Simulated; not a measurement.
The system is SiC.

```
Si C
1.0
     0.00000    2.41751    2.41751
     2.41751    0.00000    2.41751
     2.41751    2.41751    0.00000
Si C
1 1
Direct
  0.00000 0.00000 0.00000
  0.50000 0.50000 0.50000
```

The cell was built by a generator and needn't be a form met in nature.

* Program: an electronic-structure code
* Task: relaxation of cell and atoms
* Functional: PBE
* Dispersion: D3(BJ)
* Potentials or basis: built-in PAW
* Cutoff: 420 eV (not typed: the program's choice for these potentials)
* k mesh: 10 × 10 × 10
* Occupations: fermi-dirac, width 0.05 eV
* Spin: no spin polarisation

At the start: volume 14.13 Å³/atom.

Task: How do energy, volume and symmetry change on relaxing?

Result: It ends after 10 steps and the volume is 8.10 Å³/atom (-42.7 %); space group Fm-3m (No. 225, to 0.05 Å).

The path:
| step | energy change (eV) | largest force (eV/Å) | volume (Å³) |
| --- | --- | --- | --- |
| 1 | 0.0000 | 0.0000 | 28.26 |
| 2 | -0.8625 | 0.0000 | 24.32 |
| 3 | -1.7534 | 0.0000 | 20.77 |
| 4 | -2.3462 | 0.0000 | 17.58 |
| 5 | -2.4027 | 0.0000 | 15.58 |
| 6 | -2.4234 | 0.0000 | 16.25 |
| 7 | -2.4235 | 0.0000 | 16.22 |
| 8 | -2.4208 | 0.0000 | 16.22 |
| 9 | -2.4208 | 0.0000 | 16.20 |
| 10 | -2.4208 | 0.0000 | 16.20 |

Final structure:
```
Si C
1.0
     0.00000    2.00849    2.00849
     2.00849    0.00000    2.00849
     2.00849    2.00849    0.00000
Si C
1 1
Direct
  0.00000 0.00000 0.00000
  0.50000 0.50000 0.50000
```

Caveat: the volume moved by over 15 %; the plane-wave basis is chosen anew once the cell has moved, so the energies of steps on either side of that aren't comparable; pairwise dispersion overbinds metals, which lowers pressure and volume.

Cost: the PBE+D3(BJ) cell relaxation behind this (2 atoms in its input) took 4 s of wall time on 2 threads of Arm Neoverse V2, with a peak memory of 0.28 GiB. Launch command: `dft run input.yaml --threads 2 --pin off --max-ram 5632MiB --backend cpu --events-out ev --progress --plain --runs-dir out`. The host was shared, so the time is rough. The program was a development build.
